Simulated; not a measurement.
**One slab under several functionals: fcc Al (100), 5 layers**

All-electron LAPW, scalar-relativistic, no spin–orbit coupling; no spin polarisation. Each functional has its own bulk lattice constant and relaxed 1×1 slab, with 16 to 20 Å of vacuum and a dipole correction.

```
functional  area (Å²)  γ (J/m²)  Φ (eV)  Δd12 (%)
       LDA       7.93      1.08    4.44       1.4
    PBEsol       8.06      1.07       ?       1.4
       PBE       8.17      0.92       ?       1.6
    r²SCAN       7.97      1.06    4.38       2.6
```

Task: Fill in "Φ (eV)" for the row "PBE".

Result: 4.29.

Task: Fill in "Φ (eV)" for the row "PBEsol".

Result: 4.34.

Timing: 12 timed runs behind this took 2.8 to 31 s of wall time each (median 16 s), on 2 threads of various Arm Neoverse and Intel Xeon processors. Shared hosts; development build.
